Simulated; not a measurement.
MnSi: a prediction, then the measurements

Theory: DFT PBE, scalar-relativistic, plane waves, PAW.

Settings: cutoff 420 eV, Γ-centred mesh 8×8×8 on the computed 8-atom cell, Gaussian smearing of 0.10 eV; collinear spin from starting moments 1.1 1.1 1.1 1.1 0.0 0.0 0.0 0.0 μB.

Relaxed structure:

```cif
data_structure
_symmetry_space_group_name_H-M 'P2_13'
_symmetry_Int_Tables_number 198
_cell_length_a 4.5177
_cell_length_b 4.5177
_cell_length_c 4.5177
_cell_angle_alpha 90.000
_cell_angle_beta 90.000
_cell_angle_gamma 90.000
_cell_volume 92.21
loop_
_atom_site_label
_atom_site_type_symbol
_atom_site_symmetry_multiplicity
_atom_site_Wyckoff_symbol
_atom_site_fract_x
_atom_site_fract_y
_atom_site_fract_z
_atom_site_occupancy
Mn1 Mn 4 a 0.13641 0.13641 0.13641 1
Si1 Si 4 a 0.84518 0.84518 0.84518 1
```

```json
{
 "Space group": "P2_13 (No. 198)",
 "Volume per atom": "11.53 Å³",
 "Formation energy from the elements' standard states (uncorrected)": "-0.452 eV/atom",
 "Kohn–Sham band gap": "none (metal)",
 "Density of states at the Fermi level": "3.6 states/eV per cell",
 "Orbital (Löwdin) character within 0.5 eV of the Fermi level": "Mn 3d 90 %",
 "Bulk modulus": "206 GPa",
 "Its pressure derivative": "4.1",
 "Bader charge by site (e)": "Mn (4 in the cell) 0.04, Si (4 in the cell) -0.04",
 "Total moment": "3.92 μB per cell",
 "Moment by site (μB)": "Mn1 0.99, Mn2 0.99, Mn3 0.99, Mn4 0.99"
}
```

**Against measurements.**

A measured lattice constant a of MnSi is 4.557 Å (a printed reference work (data compilation, original work of 1961)); the calculated 4.518 Å falls short of it by 0.9 %. The calculation is for 0 K without zero-point motion.

The cell was reached from a generator's guess, though it ends in a space group that the part of the Crystallography Open Database at hand lists for this formula. Löwdin shares on free-atom orbitals overweight diffuse shells.

Cost: 3 of the runs behind this (inputs of 8 atoms) needed 21 s to 2.6 min of wall time each, on one thread of Intel Xeon 6975P-C (Granite Rapids). Launch command: `dft run input.yaml --threads 1 --pin off --max-ram 2560MiB --backend cpu --events-out ev --progress --plain --runs-dir out`. The hosts were shared, and the program was a development build.
